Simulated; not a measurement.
# Computed properties of In4SbN3 (ordering on zincblende)

All numbers come from an electronic-structure code. The calculation is non-magnetic, and the structure need not be a phase that has been made.

Structure: In4SbN3 as one 8-atom ordering (R3m) on the zincblende lattice (it has left that coordination), at its r2SCAN minimum. The symmetry is R3m (No. 160, trigonal); a = 3.473 Å, c = 45.497 Å in the conventional setting, 19.80 Å³ an atom. N has 4 In at 2.14–2.19 Å; N has 4 In at 2.15 Å; N has 4 In at 2.15–2.16 Å; Sb has 1 In at 2.88 Å; In has 4 N at 2.14–2.15 Å; In has 4 N at 2.15 Å; In has 3 N at 2.16 Å and 1 Sb at 2.88 Å; In has 1 N at 2.19 Å.

```
N Sb In
1.0
     1.73648    1.00256   15.16556
    -1.73648    1.00256   15.16556
     0.00000   -2.00511   15.16556
N Sb In
3 1 4
Cartesian
  0.0000 0.0000 0.8747
  0.0000 0.0000 34.1176
  0.0000 0.0000 21.8703
  0.0000 0.0000 10.3835
  0.0000 0.0000 31.9637
  0.0000 0.0000 19.7174
  0.0000 0.0000 7.5043
  0.0000 0.0000 44.1810
```

Relaxed lattice by functional, symmetry kept:
```json
{"functional": "PBE", "k mesh": "8×8×8", "a (Å)": "3.516", "c (Å)": "45.096", "volume (Å³/atom)": "20.12"}
{"functional": "r2SCAN", "k mesh": "8×8×8", "a (Å)": "3.473", "c (Å)": "45.497", "volume (Å³/atom)": "19.80"}
```

On this one geometry the levels give:
```json
{"level": "PBE", "k mesh": "8×8×8", "gap (eV)": "none (overlap 2.07)", "kind": "–", "edges": "–", "least direct gap (eV)": "–"}
{"level": "PBE+SOC", "k mesh": "8×8×8", "gap (eV)": "none (overlap 2.03)", "kind": "–", "edges": "–", "least direct gap (eV)": "–"}
{"level": "r2SCAN", "k mesh": "8×8×8", "gap (eV)": "none (overlap 2.31)", "kind": "–", "edges": "–", "least direct gap (eV)": "–"}
```
All runs use a smearing of 0.02 eV.
Wave cutoffs: 420 eV, 500 eV (r2SCAN).
Points off the special ones are mesh points or PBE's searched band edges, reused at the other levels.

With r2SCAN the bands overlap by 2.31 eV (counted from 1, band 41 peaks at Γ–S₀ (0.30 of the way from Γ) and band 42 bottoms out at Γ–S₀ (0.75 of the way from Γ)): no gap. PBE+SOC gives no gap: the lowest nominally empty band dips 2.03 eV below the top of the last filled one (its bottom at Γ–S₀ (0.75 of the way from Γ), the top at Γ–S₀ (0.30 of the way from Γ)), so the cell is a metal or semimetal at this level.

No level opens a gap, but no hybrid is among them, and semilocal functionals can close a real gap.

Only the levels marked +SOC include spin-orbit coupling.

Run times: 5 timed runs behind this (inputs of 8 atoms) took 23 s to 6.1 min of wall time each (median 47 s), on 2 threads of AMD EPYC 7R13 (Zen 3), plus one NVIDIA H100 GPU for one of the runs. For example: PBE band structure, 39 s on 2 threads; r2SCAN single point, 47 s on 2 threads; r2SCAN relaxation, 4.3 min on 2 threads; PBE relaxation, 6.1 min on 2 threads. Launch command of the longest: `dft run input.yaml --threads 2 --pin off --max-ram 29491MiB --backend cpu --events-out ev --progress --plain --runs-dir out`. Each time covers all that its run computed. The hosts were shared, and the program was a development build.
